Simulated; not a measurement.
An ordered 8-atom cell of In3BAs4 on the zincblende lattice (P-4m2) was put through the program (plane waves). The geometry is the r2SCAN minimum.

The cell given to it:
```
CELL_PARAMETERS angstrom
4.03725 0.00000 0.00000
0.00000 4.03725 0.00000
0.00000 0.00000 11.98332
ATOMIC_POSITIONS crystal
B 0.00000 0.00000 0.00000
As 0.00000 0.50000 0.08986
In 0.50000 0.50000 0.22799
As 0.50000 0.00000 0.36384
In 0.00000 0.00000 0.50000
As 0.00000 0.50000 0.63616
In 0.50000 0.50000 0.77201
As 0.50000 0.00000 0.91014
```

Main lines of the log:
```
scf.n_extra_bands = 6 over 51 filled bands (N_el = 102.0): the run solves 57 bands
Pseudopotential: B, paw, valence charge 3, recommended cutoff 420 eV
Pseudopotential: As, paw, valence charge 15, recommended cutoff 420 eV
Pseudopotential: In, paw, valence charge 13, recommended cutoff 420 eV
Crystal: 8 atoms, lattice volume = 195.321 Å³
Basis set: ecut = 420 eV, 3825 PW (Γ)
Bands: 57, of which v1, the nominal top of the filled ones, is band 51 counted from 1 (50 counted from 0)
Symmetry: 8 space group operations
Space group: P-4m2 (ITA 115)
k-points: 12 of 32
preconditioner: auto → none  [insulator: Δε(μ)=0.128 eV  σ=0.020 eV  ℏωp=20.9 eV]
Exchange kernel: α = 0.2500, screened, ω = 0.2079 Å⁻¹, Wigner–Seitz truncation, v(0) = 1039.3091 eV·Å³, q-mesh 4×4×2
hybrid outer 1: dexx = +4.830e-2 eV, tail = 3.03e-4 eV
hybrid outer 2: dexx = +4.014e-6 eV, tail = 8.35e-8 eV, Δε = 2.83e-3 eV, ΔF = 5.65e-3 eV/Å
hybrid outer 3: dexx = +1.241e-9 eV, tail = 2.42e-9 eV, Δε = 5.77e-5 eV, ΔF = 8.66e-5 eV/Å
hybrid SCF converged: 3 outer / 15 inner (+11 warm-up)
Free energy (F): -36390.194551 eV
Internal energy: -36390.194469 eV  (E = F + TS)
E sigma→0 (E₀):  -36390.194510 eV
Entropy (-TS):   -0.000082 eV (-0.010 meV/atom)
Fermi energy:    8.252397 eV
--- Per-component energies (eV) ---
  E_band       = -1406.092910
  E_kinetic    = 1182.597222
  E_local      = -11548.737995
  E_nonlocal   = -1569.847206
  E_hartree    = 5712.168583
  E_xc         = -792.375489
  E_vxc        = -520.456093
  E_exx        = -346.600014
  E_paw        = -19755.296305
  E_vpaw       = 319.215770
  E_ewald      = -9270.583532
  E_core_change = -1.519846
  E_smearing   = -0.000082
--- Forces (eV/Å), atoms counted from 1 ---
  atom   1  B       0.00000      0.00000      0.00000
  atom   2  As      0.00000      0.00000    -0.02441
  atom   3  In      0.00000      0.00000    -0.00176
  atom   4  As      0.00000      0.00000      0.00205
  atom   5  In      0.00000      0.00000      0.00000
  atom   6  As      0.00000      0.00000    -0.00205
  atom   7  In      0.00000      0.00000      0.00176
  atom   8  As      0.00000      0.00000      0.02441
--- Stress (GPa, compression-positive) ---
       -0.098513       0.000000       0.000000
        0.000000      -0.098513       0.000000
        0.000000       0.000000      -0.773343
  P = ⅓ Tr σ = -0.3235 GPa (-3.235 kbar)
--- Band table (eV; the first three rows and the last of 12) ---
  k-point 0: bands = […, 6.2477, 6.7899, 6.7899, 7.4753, 8.1323, 8.1323, 8.3586, 9.2108, 9.8213, 10.7582, …]
  k-point 1: bands = […, 6.0571, 6.0571, 7.2750, 7.2750, 7.7589, 7.7589, 9.1161, 9.1531, 10.4611, 10.8411, …]
  k-point 2: bands = […, 5.7619, 6.0767, 6.5736, 6.6551, 7.0175, 7.8540, 9.1533, 10.6570, 11.0938, 11.3532, …]
  k-point 11: bands = […, 4.4362, 4.4362, 4.7088, 4.8540, 4.8540, 5.0187, 10.6221, 10.6221, 10.9243, 10.9636, …]
```

The file bands.tsv (bands near the Fermi energy, numbered from 0, rounded):
```tsv
# k_distance	band_46	band_47	band_48	band_49	band_50	band_51	band_52	band_53	band_54
# fermi_ev = 8.252397
# [0, 0, 0] at k_distance = 0.000000
# [0, 0.5, 0] at k_distance = 0.778151
# [0.5, 0.5, 0] at k_distance = 1.556302
# [0, 0, 0.5] at k_distance = 2.687570
# [0, 0.5, 0.5] at k_distance = 3.465721
# [0.5, 0.5, 0.5] at k_distance = 4.243872
# levels_relative_to = fermi_ev
0.000	-1.462	-1.462	-0.777	-0.120	-0.120	0.106	0.958	1.569	2.506
0.778	-1.732	-1.657	-1.178	-0.979	-0.963	0.364	1.397	2.332	3.961
1.556	-3.937	-3.405	-3.231	-3.231	-2.972	1.590	1.590	1.790	2.214
2.688	-2.195	-0.977	-0.977	-0.493	-0.493	0.864	0.901	2.209	2.589
3.466	-2.745	-2.411	-1.171	-0.980	-0.971	0.766	2.295	2.556	2.756
4.244	-3.816	-3.544	-3.398	-3.398	-3.234	2.370	2.370	2.672	2.711
```
In order the rows are Γ, X, M, Z, R, A.

Task: Reconstruct the input.

Result:
```yaml
crystal:
  # lattice and atoms as above
kpoints:
  mp_grid: { grid: [4, 4, 2] }
  band_path:
    path:
      - [0.0, 0.0, 0.0]
      - [0.0, 0.5, 0.0]
      - [0.5, 0.5, 0.0]
      - [0.0, 0.0, 0.5]
      - [0.0, 0.5, 0.5]
      - [0.5, 0.5, 0.5]
    npoints: 1
hamiltonian:
  xc: hse06
scf:
  occupations: { method: fermi_dirac, width: 0.02 }
  n_extra_bands: 6
output:
  forces: true
  stress: true
  eigenvalues: true
```
The exchange loop and the term E_exx show exact exchange. A single point prints forces and stress when the output block asks for them. The lines shown narrow the functional down without fixing it; this is the one that was run. This is the file that was run, less any keys that only write grids; thresholds and some counts can't be read off the log exactly.

Run as `dft run input.yaml --threads 4 --pin off --max-ram 6451MiB --backend cpu --events-out ev --progress --plain --runs-dir out`. It took 2.9 min on 4 threads of Arm Neoverse V1 (shared host), load about 1.5 per core; peak host memory 3.2 GiB.

Values at 0 K without nuclear motion; spin polarisation is off, and the phase may be a hypothetical one.

Spin-orbit coupling is left out, which matters wherever the heavy atoms make up the band edges.

The stress of a hybrid is loosely converged in these runs.
